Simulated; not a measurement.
Level of theory: DFT PBE, scalar-relativistic, plane waves, PAW. All cells share a 420 eV cutoff and Γ-centred k meshes spaced at most about 0.3 Å⁻¹ (about 0.25 or finer for metals, 2π included). No spin polarisation.

Each guess is relaxed in cell and atoms at zero pressure, on a coarse mesh first where it starts far from rest and then on a converged one. The steps can't lower the symmetry of the start, but it can rise. Energies are static (0 K, no zero-point motion).

Two unrelaxed guesses for Y2Be2Pb:

A.

```yaml
crystal:
  lattice:
    - [-2.16886, 2.16886, 4.96556]
    - [2.16886, -2.16886, 4.96556]
    - [2.16886, 2.16886, -4.96556]
  atoms:
    - { symbol: Y, position: [0.75000, 0.25000, 0.50000] }
    - { symbol: Y, position: [0.25000, 0.75000, 0.50000] }
    - { symbol: Be, position: [0.37500, 0.37500, 0.00000] }
    - { symbol: Be, position: [0.62500, 0.62500, 0.00000] }
    - { symbol: Pb, position: [0.00000, 0.00000, 0.00000] }
```

B.

```yaml
crystal:
  lattice:
    - [0.00000, 4.44850, 4.75455]
    - [2.64503, 0.00000, 4.75455]
    - [2.64503, 4.44850, 0.00000]
  atoms:
    - { symbol: Y, position: [0.00000, 0.50000, 0.00000] }
    - { symbol: Y, position: [0.50000, 0.00000, 0.50000] }
    - { symbol: Be, position: [0.25000, 0.25000, 0.25000] }
    - { symbol: Be, position: [0.75000, 0.75000, 0.75000] }
    - { symbol: Pb, position: [0.50000, 0.50000, 0.50000] }
```

Question: Which guess leads to the lower structure, and by how much?

Answer: A ends lower, by 0.99 eV/atom. A: I4/mmm at 18.7 Å³/atom → I4/mmm (ThCr2Si2 type) at 22.9 Å³/atom; B: Fmmm at 22.4 Å³/atom → Fmmm at 35.1 Å³/atom. Counting all near atoms (those within 1.25 times the shortest distance at each site; a plus sign parts nearer from farther groups), the end of A has Y 4+8, Be 1, Pb 16 and the end of B has Y 6, Be 4, Pb 4. End of A. Conventional cell: a = 4.627 Å, c = 10.716 Å. Y is surrounded by 4 Be at 2.85 Å, 4 Y at 3.27 Å and 4 Pb at 3.54 Å; Be has 1 Be at 2.02 Å, 4 Y at 2.85 Å and 4 Pb at 3.42 Å; Pb has 8 Be at 3.42 Å and 8 Y at 3.54 Å. End of B. Conventional cell: a = 5.722 Å, b = 10.910 Å, c = 11.245 Å. Around Y lie 2 Be at 2.81 Å, 2 Y at 2.86 Å and 2 Pb at 3.08 Å; Be is surrounded by 2 Y at 2.81 Å and 2 Be at 2.86 Å; around Pb lie 4 Y at 3.08 Å.

Ends held by symmetry can be saddle points. Neither end is the lowest form computed: that has space group C2/m (No. 12) and lies 0.50 eV/atom below the better end. Even the lowest of the cells shown lies +0.31 eV/atom against the elements. These runs have no spin–orbit coupling, which can matter for Pb. Some structure types and database cells were kept out of the candidates from the start, so a known form may be missing.
